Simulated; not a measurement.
## Structure optimisation: copper, omega (AlB2-type)

All numbers below come from DFT, LDA (PW92), plane waves (420 eV) with PAW, scalar-relativistic. (PAW data from PBE, frozen cores regenerated.)

k-point mesh 9×9×13, Fermi-Dirac smearing 0.1 eV, no spin polarisation. Cell and atoms relax.

Starting structure:

```yaml
crystal:
  lattice:
    - [4.0562702462, 0.0, 0.0]
    - [-2.0281351231, 3.5128330778, 0.0]
    - [0.0, 0.0, 2.4864936609]
  atoms:
    - { symbol: Cu, position: [0.0, 0.0, 0.0] }
    - { symbol: Cu, position: [0.3333333333, 0.6666666667, 0.5] }
    - { symbol: Cu, position: [0.6666666667, 0.3333333333, 0.5] }
hamiltonian:
  xc: lda
  pseudopotentials:
    kind: paw
    paw:
      Cu: "pseudopotentials/Cu.paw"
basis:
  ecutwfc: 420
  fft_grid_basis: typed
kpoints:
  mp_grid: { grid: [9, 9, 13], shift: [0, 0, 0] }
magnetization:
  spin_polarized: false
scf:
  occupations: { method: fermi_dirac, width: 0.1 }
relax:
  max_steps: 60
  f_tol: 0.01
  cell: {}
output:
  write_density: true
  write_potential: true
  elf: true
  volumetric_format: npy
```

Q: The pressure at the start is -9.7 GPa. By how much does the volume change?

A: From 11.81 to 11.08 Å³ per atom, -6.2 %. The final cell has a = 3.998 Å, c = 2.400 Å (c/a = 0.600).

Q: How much energy does the relaxation gain?

A: 26.2 meV per atom.

Path of the relaxation (the plane waves are chosen anew near the end, which can shift the energy a little):

| step | E − E(final) (meV/atom) | V (Å³/atom) | P (GPa) | max force (eV/Å) |
| --- | --- | --- | --- | --- |
| 0 | 26.22 | 11.810 | -9.74 | 0.000 |
| 1 | 5.83 | 11.409 | -4.90 | 0.000 |
| 2 | -0.30 | 11.019 | 0.98 | 0.000 |
| 3 | -0.47 | 11.083 | -0.08 | 0.000 |
| 4 | -0.48 | 11.078 | -0.01 | 0.000 |
| 5 | 0.00 | 11.078 | -0.01 | 0.000 |

Cost: the run behind this (3 atoms in its input) took 14 s (wall time) on 2 threads of Arm Neoverse V2. The host was shared with other jobs. The program was a development build.
